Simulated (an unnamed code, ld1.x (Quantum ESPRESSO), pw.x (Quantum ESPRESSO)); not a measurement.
Equation-of-state test of one RRKJ potential (platinum (Pt))

platinum, norm-conserving RRKJ (Kleinman–Bylander form), made with ld1.x (Quantum ESPRESSO) 7.5 (LDA (PW92), scalar-relativistic). Core [Xe] 4f14, reference 5d8 6s2 6p0. Waves: 6p (bound, empty): rc 4.16 bohr; 5d (bound): rc 2.05 bohr; 6s (bound): rc 1.90 bohr. Local part: the s channel. Core correction: none. rho0 = 0.005.

Atomic tests: cutoffs needed: 35 Ry and 45 Ry (the cutoffs (Ry, on a coarse ladder) from which the occupation-weighted sum of valence levels, in a spherical-Bessel basis at the reference potential, stays within 10 and 1 mRy of its value at 400 Ry); ghost test: no extra level below or beside the all-electron valence levels (p, d, s, f tested) (spherical-Bessel basis up to 400 Ry, 20 bohr box); largest excitation error: -136 meV (all-electron minus pseudo) for 5d10 6s0 6p0, out of 7 test configurations.

Crystal test: fcc Pt in pw.x 7.5, no spin, 14³ k-points, Fermi–Dirac smearing 0.01 Ry, cutoffs 55/220 Ry. The lattice is a test structure that the element need not adopt, and mesh and smearing are coarse.

pw.x input:

```
&control
  calculation='scf', prefix='x', pseudo_dir='./', outdir='./tmp', tstress=.true., disk_io='low'
/
&system
  ibrav=0, nat=1, ntyp=1, ecutwfc=55, ecutrho=220, nbnd=12,
  occupations='smearing', smearing='fd', degauss=0.01
/
&electrons
  conv_thr=1e-09, mixing_beta=0.4, electron_maxstep=70
/
ATOMIC_SPECIES
Pt 1.0 Pt.UPF
CELL_PARAMETERS angstrom
  0.00000000 1.94706989 1.94706989
  1.94706989 0.00000000 1.94706989
  1.94706989 1.94706989 0.00000000
ATOMIC_POSITIONS crystal
Pt 0.0000 0.0000 0.0000
K_POINTS automatic
14 14 14 0 0 0
```

```bash
pw.x < Pt.scf.in > Pt.scf.out
```

Problem. How does the run end?

Solution. It converges; the pressure is 7.25 GPa against 0.47 GPa from all-electron LAPW. The largest radius (4.16 bohr) exceeds half the bond length (2.60 bohr), so the spheres overlap, which is one possible source of error among others. This is a poor potential for the solid. The log shows:

```
Message from routine setup:
     using ibrav=0 with symmetry is DISCOURAGED, use correct ibrav instead
     lattice parameter (alat)  =       5.2035  a.u.
     unit-cell volume          =      99.6257 (a.u.)^3
     number of electrons       =        10.00
     number of Kohn-Sham states=           12
     kinetic-energy cutoff     =      55.0000  Ry
     charge density cutoff     =     220.0000  Ry
     scf convergence threshold =      1.0E-09
     Exchange-correlation= PW
     number of k points=   104  Fermi-Dirac smearing, width (Ry)=  0.0100
     iteration #  1     ecut=    55.00 Ry     beta= 0.40
     total energy              =     -52.69718651 Ry
     estimated scf accuracy    <       0.00175458 Ry
     iteration #  2     ecut=    55.00 Ry     beta= 0.40
     total energy              =     -52.69733963 Ry
     estimated scf accuracy    <       0.00045073 Ry
     iteration #  3     ecut=    55.00 Ry     beta= 0.40
     total energy              =     -52.69736096 Ry
     estimated scf accuracy    <       0.00005033 Ry
     iteration #  4     ecut=    55.00 Ry     beta= 0.40
     total energy              =     -52.69736186 Ry
     estimated scf accuracy    <       0.00000002 Ry
     iteration #  5     ecut=    55.00 Ry     beta= 0.40
     total energy              =     -52.69736187 Ry
     estimated scf accuracy    <          3.4E-09 Ry
     iteration #  6     ecut=    55.00 Ry     beta= 0.40
     the Fermi energy is    18.2178 ev
!    total energy              =     -52.69736187 Ry
     estimated scf accuracy    <          7.6E-12 Ry
     smearing contrib. (-TS)   =      -0.00627881 Ry
     The total energy is F=E-TS. E is the sum of the following terms:
     one-electron contribution =      14.87884342 Ry
     hartree contribution      =       3.74897734 Ry
     xc contribution           =      -9.01491207 Ry
     ewald contribution        =     -62.30399174 Ry
     convergence has been achieved in   6 iterations
          total   stress  (Ry/bohr**3)                   (kbar)     P=       72.51
```

One of the runs behind this took 2.5 s on one thread of Arm Neoverse V1. The machine was shared with other jobs, which can slow a run.
